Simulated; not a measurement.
An input:

```yaml
crystal:
  lattice:
    - [2.78185738, 0.0, 0.0]
    - [-1.39092869, 2.4091591608, 0.0]
    - [0.0, 0.0, 9.0855462031]
  atoms:
    - { symbol: P, position: [0.0, 0.0, 0.0] }
    - { symbol: P, position: [0.0, 0.0, 0.5] }
    - { symbol: P, position: [0.3333333333, 0.6666666667, 0.25] }
    - { symbol: P, position: [0.6666666667, 0.3333333333, 0.75] }
hamiltonian:
  xc: rpbe
  pseudopotentials:
    kind: paw
    paw:
      P: "pseudopotentials/P.paw"
basis:
  ecutwfc: 420
  fft_grid_basis: typed
kpoints:
  mp_grid: { grid: [13, 13, 4], shift: [0, 0, 0] }
magnetization:
  spin_polarized: false
scf:
  occupations: { method: fermi_dirac, width: 0.1 }
relax:
  max_steps: 60
  f_tol: 0.01
  cell: {}
output:
  write_density: true
  write_potential: true
  elf: true
  volumetric_format: npy
```

and its output:

```
Engine: dft, x86_64-unknown-linux-gnu
Pseudopotentials: kind: paw
Pseudopotential: P, paw, valence charge 5, recommended cutoff 420 eV (normal) 
Functional definition: RPBE
  parameter kappa = 0.804
  parameter beta = 0.06672455060314922
  exchange = rpbe_x(kappa = kappa, mu = beta*pi^2/3)
  correlation = pbe_c(beta = beta)
Crystal: 4 atoms, lattice volume = 60.891 Å³
Basis set: ecut = 420 eV, 1195 PW (Γ), exchange–correlation on 40×40×128 points (8 copies of the dense FFT grid, shifted against one another)
Bands: 14, of which v1, the nominal top of the filled ones, is band 10 counted from 1 (9 counted from 0)
Symmetry: 24 space group operations
Space group: P63/mmc (ITA 194), of the structure as read, at distance tolerance 3.9e-5 Å
k-points: 63 of 676
Non-local potential: P, projectors of the file, l = 0: 2, l = 1: 2, l = 2: 2
PAW form: soft (Blöchl's): semilocal exchange-correlation on the pseudo side does not see the compensation charge
PAW frozen core: P, regenerated for the run's functional, and the local potential with it (the file was generated under x = pbe(κ = 0.804, μ = 0.2195149727645171), c = pbe(β = 0.06672455060314922))
PAW one-centre angular grid: P, 110 points (default); XC on 64 Gauss nodes
Initial density: superposition of atomic densities (neutral atoms: chi_scale 0, normalization atom), corrected by the library's trained network
Initial wavefunctions: pseudopotential atomic-orbital guess
Functional: x = rpbe, c = pbe(β = 0.06672455060314922)
SCF iter   1: F=—  HF=-3032.149418 eV  |F-HF|=—  |Δ(HF+E_count)|=         —  Δρ=3.43e-3  dr2=5.97e-3  ethr=1.77e-3  ⟨swp⟩=7.0  Hψ=13063  notcnv=0  defer=5
automatic band count: the SCF goes on with 18 bands, as 14 were too few: the levels above may hold too much charge
SCF iter   2: F=—  HF=-3032.148144 eV  |F-HF|=—  |Δ(HF+E_count)|=   1.27e-3  Δρ=2.01e-3  dr2=2.12e-3  ethr=2.98e-5  ⟨swp⟩=1.9  Hψ=1900  notcnv=0  defer=1
SCF iter   3: F=—  HF=-3032.147716 eV  |F-HF|=—  |Δ(HF+E_count)|=   4.29e-4  Δρ=1.15e-4  dr2=5.55e-6  ethr=1.06e-5  ⟨swp⟩=2.6  Hψ=1736  notcnv=0  defer=1
SCF iter   4: F=—  HF=-3032.147701 eV  |F-HF|=—  |Δ(HF+E_count)|=   1.45e-5  Δρ=1.90e-5  dr2=2.45e-7  ethr=2.77e-8  ⟨swp⟩=2.4  Hψ=1719  notcnv=0  defer=1
iter 5 did not close the SCF: its close was put off for the readings that it lacked (scf_convergence_deferred on its scf_iter line)
SCF iter   5: F=-3032.147701 eV  HF=-3032.147701 eV  |F-HF|=1.78e-9  |Δ(HF+E_count)|=   5.54e-8  Δρ=3.36e-6  dr2=5.76e-9  ethr=1.23e-9  ⟨swp⟩=2.3  Hψ=1733  notcnv=0  defer=1
SCF iter   6: F=-3032.147701 eV  HF=-3032.147701 eV  |F-HF|=1.64e-10  |Δ(HF+E_count)|=  1.11e-10  Δρ=1.00e-6  dr2=2.38e-10  ethr=2.88e-11  ⟨swp⟩=5.0  Hψ=5218  notcnv=0
...
SCF iter   7: F=-3032.263621 eV  HF=-3032.263621 eV  |F-HF|=4.55e-13  |Δ(HF+E_count)|=  1.36e-12  Δρ=1.08e-9  dr2=4.78e-16  ethr=1.00e-12  ⟨swp⟩=4.6  Hψ=4665  notcnv=0
SCF 9 converged in 7 iterations: F = -3032.263621 eV  dr2 = 4.78e-16
relax step   9: F+E_penalty+E_count = -3032.26362060 eV  Δ(F+E_penalty+E_count) = -1.302e-5 eV  max|allowed force component| = 1.272e-17 eV/Å  Δτ_max = 0.0000 Å  P = +0.001 GPa  Ω = 59.843 Å³  stress off target by 8.84e-3 GPa  SCF on the basis re-selected at this cell (its energy is not comparable with the rows above)  (7 SCF iters)
basis re-selected at this cell: Δ(F+E_penalty+E_count) = -1.302e-5 eV, ΔP = +0.001 GPa vs the last step (what re-selecting the basis moved, of the pressure what is left beyond the Pulay correction that the steps carried, after the strain that the cell walked since its last selection, with what the two solves' SCF thresholds leave and, on support functions, any second-order correction that the steps lacked; it is no measure of the basis error at this ecutwfc). This SCF's stress stands 8.84e-3 GPa from its target on what of the cell is left free (relax.cell.stress_tol is 5.00e-2 GPa) and its largest allowed force component is 1.27e-17 eV/Å (relax.f_tol is 1.00e-2 eV/Å): within both
SCF converged after 7 iterations
Free energy (F): -3032.263621 eV
Harris-Foulkes:  -3032.263621 eV  (|F-HF|=4.55e-13)
Internal energy: -3032.206752 eV  (E = F + TS)
E sigma→0 (E₀):  -3032.235186 eV
Entropy (-TS):   -0.056868 eV (-14.217 meV/atom)
Fermi energy:    10.714821 eV
--- Per-component energies (eV) ---
  E_band       = 87.681662
  E_kinetic    = 275.140295
  E_local      = -78.639128  (includes V_loc(G=0)·N_el)
  E_nonlocal   = 131.380420
  E_hartree    = 14.275625
  E_xc         = -243.915445
  E_vxc        = -240.690278  (∫ρ·V_xc dr)
  E_paw        = -2289.087784  (= ΣΔE_a)
  E_vpaw       = -28.060912  (= ΣTr[D̂ρ^β])
  E_aug_tail   = 0.000015  (compensation charges beyond the density's cutoff)
  E_ewald      = -841.238550
  E_core_change = -0.122200  (= ΣΔE_core)
  E_smearing   = -0.056868  (= −TS)
  E_closure    = 0.000000  (closes the sum)
  Σ components = -3032.263621   (vs F -3032.263621, Δ=0.00e0)
--- Forces (eV/Å), atoms counted from 1 ---
  atom   1  P      0.00000000    -0.00000000    -0.00000000
  atom   2  P      0.00000000    -0.00000000     0.00000000
  atom   3  P      0.00000000    -0.00000000     0.00000000
  atom   4  P     -0.00000000     0.00000000     0.00000000
  max |Σ_I F_I| component: 4.63e-18 eV/Å
--- Stress (GPa, compression-positive) ---
       -0.002215       0.000000       0.000000
        0.000000      -0.002215       0.000000
        0.000000       0.000000       0.008842
  P = ⅓ Tr σ = 0.0015 GPa (0.015 kbar)
--- Band table (eV; the first three rows and the last of 63) ---
  k-point 0: bands = ["-5.3277", "-4.0261", "-3.9769", "-1.3988", "2.7293", "7.8880", "7.9103", "14.7372", "17.3298", "17.3298", "17.8465", "17.8465", "17.8823", "17.8823", "18.5301", "18.5301", "19.0544", "22.5154"]
  k-point 1: bands = ["-5.2430", "-4.5735", "-3.2946", "-1.7536", "3.2474", "6.0825", "9.8577", "13.7563", "17.3682", "17.3682", "17.6506", "17.6506", "18.0949", "18.0949", "18.4697", "18.4697", "19.9151", "22.4177"]
  k-point 2: bands = ["-4.9901", "-4.9901", "-2.5014", "-2.5014", "4.4832", "4.4832", "11.8758", "11.8758", "17.4793", "17.4793", "17.4793", "17.4793", "18.3098", "18.3098", "18.3098", "18.3098", "21.3457", "21.3457"]
  k-point 62: bands = ["2.2194", "2.2194", "3.3997", "3.3997", "5.3323", "5.3323", "5.6838", "5.6838", "7.0933", "7.0933", "7.4952", "7.4952", "11.1406", "11.1406", "12.3340", "12.3340", "16.1542", "16.1542"]
--- Relaxed structure (7 steps of the walk, 7 accepted, 2 SCFs on fresh bases) ---
  F+E_penalty+E_count = -3032.26362060 eV   max|allowed force component| = 1.272e-17 eV/Å   (the final SCF, on the basis selected at the relaxed cell)
  cell:  # Å, volume = 59.8435 Å³
    - [2.639690636612636, -1.817554854751307e-34, 0.0]
    - [-1.319845318306318, 2.28603914943846, 0.0]
    - [0.0, 0.0, 9.916991268702924]
  atoms:
    - { symbol: P, position: [-4.00266504926686e-34, -1.0385173231904856e-33, 0.0] }
    - { symbol: P, position: [-2.67035208901768e-34, -9.73980815184261e-34, 0.5] }
    - { symbol: P, position: [0.33333333333333337, 0.6666666666666669, 0.25] }
    - { symbol: P, position: [0.6666666666666667, 0.33333333333333337, 0.75] }
```

Timing: the RPBE relaxation behind this (4 atoms in its input) took 17 s of wall time on 2 threads of Intel Xeon Platinum 8259CL (Skylake/Cascade Lake). The host was shared with other jobs. The program was a development build.
